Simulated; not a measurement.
Level of theory: DFT PBE, scalar-relativistic, plane waves, PAW. All cells share a 420 eV cutoff and Γ-centred k meshes spaced about 0.3 Å⁻¹ or finer (0.25 for metals, 2π included). No spin polarisation in the final relaxations.

These are static total energies at zero pressure. All come from trial cells, and lower structures may exist.

Task: Order these relaxed structures of B3C by energy, lowest first, with the energy over the lowest of them.
1.

Space group P-4m2 (No. 115). a = 2.667 Å, b = 2.667 Å, c = 4.252 Å, α = 90.00°, β = 90.00°, γ = 90.00°
```
atom  site  symmetry       x       y       z
   B    1c      -4m2  0.5000  0.5000  0.5000
   B    2g      2mm. 0.5000  0.0000  0.8080
   C    1a      -4m2  0.0000  0.0000  0.0000
```

2.

Space group R-3m:H (No. 166). a = 4.073 Å, b = 4.073 Å, c = 14.039 Å, α = 90.00°, β = 90.00°, γ = 120.00°
| atom | site | symmetry | x | y | z |
| --- | --- | --- | --- | --- | --- |
| B | 18h | .m | 0.2902 | 0.1451 | 0.9468 |
| C | 6c | 3m | 0.6667 | 0.3333 | 0.7793 |

3.

Space group R-3m:H (No. 166). a = 5.697 Å, b = 5.697 Å, c = 13.164 Å, α = 90.00°, β = 90.00°, γ = 120.00°
```csv
atom,site,symmetry,x,y,z
B,18h,.m,0.0018,0.5009,0.3166
B,18h,.m,0.2264,0.4528,0.7810
C,6c,3m,0.3333,0.6667,0.1197
C,6c,3m,0.3333,0.6667,0.3146
```

Result: 2 (0 meV/atom), 3 (37 meV/atom), 1 (213 meV/atom). Forms: 2 R-3m; 3 R-3m; 1 B and C ordered on diamond sites, P-4m2. Counting B atoms around C (those within 1.25 times the shortest such distance or 1.15 times the sum of covalent radii; the shortest distance is added where it is long for a bond; a slash parts the counts of unlike sites): cell 2 has C 3; cell 3 has C 3/3 from 2.1 Å; cell 1 has C 4. Cell 2 holds B–B units of three or more atoms (shortest 1.77 Å) and C–C pairs (shortest 1.52 Å); cell 3 holds B–B bonds in all directions (shortest 1.71 Å) and C–C units of three or more atoms (shortest 1.24 Å); cell 1 holds B–B nets (shortest 1.87 Å). Even the lowest lies +0.30 eV/atom against the elements.

In P-4m2 an odd number of electrons in the primitive cell allows no gap without spin; a larger cell or a magnetic state could open one. Cells relaxed within their symmetry can be saddle points. Some candidate types were left out of the draw beforehand, so a known form may be missing.

Timing: 6 of the runs behind this (PBE cell relaxation; inputs of 4 to 16 atoms) needed 31 s to 3.8 min of wall time each (median 81 s), on one thread of Intel Xeon at 2.5 GHz (Skylake/Cascade Lake). Launch command: `dft run input.yaml --threads 1 --pin off --max-ram 2560MiB --backend cpu --events-out ev --progress --plain --runs-dir out`. The hosts were shared with other jobs. The program was a development build.
